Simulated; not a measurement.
## Two states of BaFePF

```xyz
8
Lattice="4.1961 -0.1523 0.1568 -0.1523 4.2319 0.0838 0.3565 0.1905 9.3620" Properties=species:S:1:pos:R:3 pbc="T T T"
Ba    1.0645    1.0734    3.2194
Ba    3.3067    3.1039    6.4350
Fe    1.2985    3.2833    9.4174
Fe    3.0968    0.9370    0.1962
P     3.1175    3.1391    1.4846
P     1.3465    1.1286    8.0371
F     1.1538    3.2267    4.7841
F     3.2807    1.0160    4.7526
```

Single point with PBE. Cutoff 420 eV, PAW datasets, 4×4×2 (shifted by 0, 0.5, 0 steps) k mesh, fermi-dirac filling (width 0.1 eV).

State A: Fe3 up, Fe4 down (collinear spin). State B: Fe3 up, Fe4 up (collinear spin).

**Question.** Which state is lower, and how do they differ?

**Answer.** State A is lower by 46.2 meV an atom at zero smearing; in free energy at this smearing B lies +43.4 meV an atom from A.

```
state  free energy (meV/atom)  largest moment in a small sphere (μB)  net moment (μB/cell)  gap on mesh (eV)  pressure (GPa)  largest force (eV/Å)
    A                     0.0                                   2.50                  0.01             metal            -4.4                  1.79
    B                    43.4                                   2.62                  5.60             metal            -3.8                  1.50
```

Origin: a cell with some sites substituted, so it need not be a known compound. Caveats: semilocal functionals often miss the gap of such magnets; the k mesh is coarse if the cell is a metal; atoms or cell far from equilibrium.

Cost: two timed runs behind this (inputs of 8 atoms) took 2.3 min of wall time each, on one thread (processor not recorded). The program was a development build.
